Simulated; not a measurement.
Input and output of a single-point calculation on SnGe3O8 on the sites of the rutile structure (relaxed group Cmmm) (a PAW code, HSE06). The cell was relaxed beforehand with r2SCAN.

input.yaml:
```yaml
crystal:
  lattice:
    - [3.2036564914, -3.1564939086, 0.0]
    - [3.2036564914, 3.1564939086, 0.0]
    - [0.0, 0.0, 5.9199021286]
  atoms:
    - { symbol: Ge, position: [0.5, 0.5, 0.0] }
    - { symbol: Ge, position: [0.0, 0.0, 0.7568604777] }
    - { symbol: O, position: [0.1947034501, 0.1947034501, 0.0] }
    - { symbol: O, position: [0.8052965499, 0.8052965499, 0.0] }
    - { symbol: O, position: [0.7002608374, 0.2997391626, 0.7663546454] }
    - { symbol: O, position: [0.2997391626, 0.7002608374, 0.7663546454] }
    - { symbol: Sn, position: [0.5, 0.5, 0.5] }
    - { symbol: Ge, position: [0.0, 0.0, 0.2431395223] }
    - { symbol: O, position: [0.1817435596, 0.1817435596, 0.5] }
    - { symbol: O, position: [0.8182564404, 0.8182564404, 0.5] }
    - { symbol: O, position: [0.7002608374, 0.2997391626, 0.2336453546] }
    - { symbol: O, position: [0.2997391626, 0.7002608374, 0.2336453546] }
kpoints:
  mp_grid: { grid: [4, 4, 4] }
  band_path:
    path:
      - [0.0, 0.0, 0.0]
      - [0.5, 0.5, 0.0]
      - [0.5073065623, 0.4926934377, 0.0]
      - [0.4926934377, -0.4926934377, 0.0]
      - [0.0, 0.0, 0.5]
      - [0.4926934377, -0.4926934377, 0.5]
      - [0.5073065623, 0.4926934377, 0.5]
      - [0.5, 0.5, 0.5]
      - [0.5, 0.0, 0.0]
    npoints: 1
hamiltonian:
  xc: hse06
scf:
  occupations: { method: fixed }
  n_extra_bands: 7
output:
  forces: true
  stress: true
  eigenvalues: true
  write_density: true
  write_potential: true
  elf: true
  volumetric_format: npy
```

Task: What wall time did it need on 1 × NVIDIA H100 80GB HBM3 with 2 threads of AMD EPYC 7R13 Processor (Zen 3) (shared host), and what peak of host memory did it reach?

Result: About 86 s, with a peak of 3.5 GiB.

Task: What does the program print?

Result: The output, standing remarks left out:
```
scf.n_extra_bands = 7 over 52 filled bands (N_el = 104.0): the run solves 59 bands
Functional definition: HSE06
Crystal: 12 atoms, lattice volume = 119.728 Å³
Basis set: ecut = 420 eV, 2347 PW (Γ)
Symmetry: 8 space group operations
Space group: Cmmm (ITA 65)
k-points: 21 of 64
[warm-up without exact exchange]
SCF iter   1: HF=-23447.445704 eV  Δρ=1.64e-3  dr2=3.01e-3
SCF iter   2: HF=-23447.453538 eV  Δρ=1.40e-3  dr2=1.83e-3
SCF iter   3: HF=-23447.453386 eV  Δρ=5.86e-4  dr2=1.59e-4
SCF 1 stopped early in 3 iterations: F = -23447.453681 eV  dr2 = 1.59e-4
[exact exchange on]
Exchange kernel: α = 0.2500, screened, ω = 0.2079 Å⁻¹, Wigner–Seitz truncation, v(0) = 1043.8016 eV·Å³, q-mesh 4×4×4
SCF iter   1: HF=-23453.202762 eV  Δρ=1.33e-2  dr2=9.37e-2
preconditioner: auto → none  [insulator: Δε(μ)=3.259 eV  ℏωp=34.6 eV]
SCF iter   2: HF=-23453.162340 eV  Δρ=5.84e-3  dr2=1.85e-2
SCF iter   3: HF=-23453.206912 eV  Δρ=2.82e-3  dr2=6.27e-3
SCF iter   4: HF=-23453.204939 eV  Δρ=6.14e-4  dr2=3.05e-4
SCF iter   5: HF=-23453.205401 eV  Δρ=3.27e-4  dr2=9.73e-5
SCF iter   6: HF=-23453.205379 eV  Δρ=3.93e-5  dr2=7.29e-6
SCF 2 stopped early in 6 iterations: F = -23453.205379 eV  dr2 = 7.29e-6
hybrid outer 1: dexx = +5.313e-2 eV, tail = 2.51e-4 eV
SCF iter   1: HF=-23453.204960 eV  Δρ=8.33e-5  dr2=6.19e-6
SCF iter   2: HF=-23453.204966 eV  Δρ=4.39e-5  dr2=1.19e-6
SCF iter   3: HF=-23453.204966 eV  Δρ=1.47e-5  dr2=1.90e-7
SCF iter   4: HF=-23453.204966 eV  Δρ=1.47e-5  dr2=2.03e-7
SCF iter   5: HF=-23453.204966 eV  Δρ=4.09e-6  dr2=1.52e-8
SCF iter   6: HF=-23453.204966 eV  Δρ=1.23e-6  dr2=2.05e-9
SCF 3 converged in 6 iterations: F = -23453.204966 eV  dr2 = 2.05e-9
hybrid outer 2: dexx = +2.582e-6 eV, tail = 8.31e-8 eV, Δε = 4.32e-3 eV, ΔF = 4.44e-3 eV/Å
SCF iter   1: HF=-23453.204966 eV  Δρ=3.67e-6  dr2=9.21e-9
SCF iter   2: HF=-23453.204966 eV  Δρ=3.77e-7  dr2=4.11e-10
SCF 4 converged in 2 iterations: F = -23453.204966 eV  dr2 = 4.11e-10
hybrid outer 3: dexx = +1.992e-9 eV, tail = 1.22e-9 eV, Δε = 7.63e-5 eV, ΔF = 8.97e-5 eV/Å
Free energy (F): -23453.204966 eV
Fermi energy:    8.788074 eV
--- Per-component energies (eV) ---
  E_band       = -592.751274
  E_kinetic    = 1945.985364
  E_local      = -9744.424813
  E_nonlocal   = 1627.434681
  E_hartree    = 4259.175393
  E_xc         = -951.742767
  E_vxc        = -827.994768
  E_exx        = -359.450750
  E_paw        = -11391.812699
  E_vpaw       = -1393.222192
  E_ewald      = -8837.339909
  E_core_change = -1.050527
--- Forces (eV/Å), atoms counted from 1 ---
  atom   1  Ge      0.00000      0.00000      0.00000
  atom   2  Ge      0.00000      0.00000      0.01098
  atom   3  O     -0.08215      0.00000      0.00000
  atom   4  O       0.08215      0.00000      0.00000
  atom   5  O       0.00000      0.08152    -0.02917
  atom   6  O       0.00000    -0.08152    -0.02917
  atom   7  Sn      0.00000      0.00000      0.00000
  atom   8  Ge      0.00000      0.00000    -0.01098
  atom   9  O     -0.04008      0.00000      0.00000
  atom  10  O       0.04008      0.00000      0.00000
  atom  11  O       0.00000      0.08152      0.02917
  atom  12  O       0.00000    -0.08152      0.02917
--- Stress (GPa, compression-positive) ---
       -1.046329       0.000000       0.000000
        0.000000      -1.026612       0.000000
        0.000000       0.000000      -2.055162
  P = ⅓ Tr σ = -1.3760 GPa (-13.760 kbar)
```
Iteration counts and the last digits belong to this one run.

bands.tsv, columns around the gap (it counts bands from 0):
```tsv
# k_distance	band_47	band_48	band_49	band_50	band_51	band_52	band_53	band_54	band_55
# fermi_ev = 8.788074
# [0, 0, 0] at k_distance = 0.000000
# [0.5, 0.5, 0] at k_distance = 0.980627
# [0.5073065623, 0.4926934377, 0] at k_distance = 0.995171
# [0.4926934377, -0.4926934377, 0] at k_distance = 2.371817
# [0, 0, 0.5] at k_distance = 3.486925
# [0.4926934377, -0.4926934377, 0.5] at k_distance = 4.467660
# [0.5073065623, 0.4926934377, 0.5] at k_distance = 5.844307
# [0.5, 0.5, 0.5] at k_distance = 5.858851
# [0.5, 0, 0] at k_distance = 6.736163
# levels_relative_to = fermi_ev
0.000	-1.623	-1.511	-0.760	-0.688	0.000	3.268	7.714	8.158	8.295
0.981	-1.377	-1.253	-1.211	-1.141	-1.022	6.233	6.433	6.990	7.191
0.995	-1.377	-1.252	-1.212	-1.142	-1.022	6.234	6.435	6.990	7.191
2.372	-1.377	-1.252	-1.212	-1.142	-1.022	6.234	6.435	6.990	7.191
3.487	-1.202	-0.938	-0.900	-0.684	-0.448	5.753	6.143	8.969	9.683
4.468	-1.238	-1.135	-1.097	-1.038	-0.790	6.846	7.010	7.336	7.538
5.844	-1.238	-1.135	-1.097	-1.038	-0.790	6.846	7.010	7.336	7.538
5.859	-1.230	-1.130	-1.104	-1.042	-0.789	6.845	7.010	7.336	7.538
6.736	-1.391	-1.034	-1.008	-0.731	-0.572	6.438	6.779	8.448	8.472
```
In order the rows are Γ, Y, C₀, Σ₀, Z, A₀, E₀, T, S.

Planar averages along the third cell vector, from rho_z.tsv and v_z.tsv (valence density with its augmentation; electrostatic potential energy of an electron, of which only differences have a meaning):
```csv
z (Å),ρ (e/Å³),v_es (eV)
0.00,1.624,2.90
0.30,0.960,4.73
0.44,0.618,6.43
0.74,0.423,8.49
1.04,0.751,5.28
1.18,1.132,3.64
1.48,1.583,2.68
1.78,0.778,5.23
2.07,0.362,8.39
2.22,0.358,8.76
2.52,0.674,7.24
2.81,1.229,6.09
2.96,1.337,5.95
3.26,0.964,6.53
3.55,0.460,8.22
3.70,0.358,8.76
4.00,0.484,7.04
4.29,1.229,3.66
4.59,1.520,2.69
4.74,1.132,3.64
5.03,0.516,7.05
5.33,0.451,8.13
5.48,0.618,6.43
5.77,1.401,3.38
```

The HSE06 gap is direct at Γ: 3.27 eV. The gap is the least over the mesh and the extra points. With the atoms held, the mean pressure is -1.4 GPa (compression positive). (The program warns that its thresholds are loose for a hybrid's stress.) The largest force is 0.09 eV/Å.

All values are calculated for a non-magnetic cell, which may be hypothetical.

No spin-orbit coupling is included; it can move band edges with weight on the heavy atoms by tenths of an eV.

The meshes of the hybrids are coarse, so their gaps aren't converged to the digits shown.
